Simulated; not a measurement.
Computed with DFT PBE, scalar-relativistic, plane waves, PAW. Settings: cutoff 420 eV, Γ-centred meshes spaced at most about 0.3 Å⁻¹, and about 0.25 Å⁻¹ or finer for metals (2π included), Gaussian smearing. No spin polarisation in the final relaxations.

Temperature and zero-point effects are left out.

Two forms of Ge2Sb were relaxed alike.

A.

```
Ge Sb
1.0
     3.08085    0.00000    0.00000
    -1.54042    2.66809    0.00000
     0.00000    0.00000    8.46399
Ge Sb
2 1
Direct
  0.00000 0.00000 0.65813
  0.00000 0.00000 0.34187
  0.00000 0.00000 0.00000
```

B.

```
Ge Sb
1.0
     4.99900    0.00000    0.00000
    -2.49950    4.32926    0.00000
     0.00000    0.00000    3.07170
Ge Sb
2 1
Direct
  0.33333 0.66667 0.50000
  0.66667 0.33333 0.50000
  0.00000 0.00000 0.00000
```

Question: Which form is favoured at zero pressure, and by what margin per atom?

Answer: A is lower, by 34 meV/atom. A has space group P6/mmm (No. 191), 23.2 Å³/atom and no gap on its mesh; B has space group P6/mmm (No. 191), 22.2 Å³/atom and no gap. Counting all near atoms (for each partner element, those within 1.25 times its shortest distance or 1.15 times the sum of covalent radii, where it is the nearest in units of that sum or under 1.3; a plus sign parts groups by distance over the sum of covalent radii; the shortest distance is added where it exceeds 1.18 times the sum of covalent radii), A has Ge 2+6, Sb 8 and B has Ge 11 from 2.9 Å, Sb 2+12. The lower one is the more open, so pressure narrows the difference. Even the lower one lies +0.31 eV/atom against the reference forms of the elements (uncorrected), so neither is stable at this level. In A, around Ge lie 1 Ge at 2.68 Å, 1 Sb at 2.89 Å and 6 Ge at 3.08 Å; Sb has 2 Ge at 2.89 Å and 6 Sb at 3.08 Å. In B, Ge is surrounded by 3 Ge at 2.89 Å, 2 Ge at 3.07 Å and 6 Sb at 3.27 Å; Sb has 2 Sb at 3.07 Å and 12 Ge at 3.27 Å. Both come from invented guesses. A third cell relaxed alike, in P-3m1, lies 127 meV/atom below the lower of the two.

These runs have no spin–orbit coupling, which can matter for Sb. Cells relaxed within their symmetry can be saddle points.

Run times: 3 of the runs behind this (PBE cell relaxation; inputs of 3 atoms) took 44 to 82 s of wall time each, on one thread of Intel Xeon Platinum 8488C (Sapphire Rapids). Launch command: `dft run input.yaml --threads 1 --pin off --max-ram 2560MiB --backend cpu --events-out ev --progress --plain --runs-dir out`. The hosts were shared, and the program was a development build.
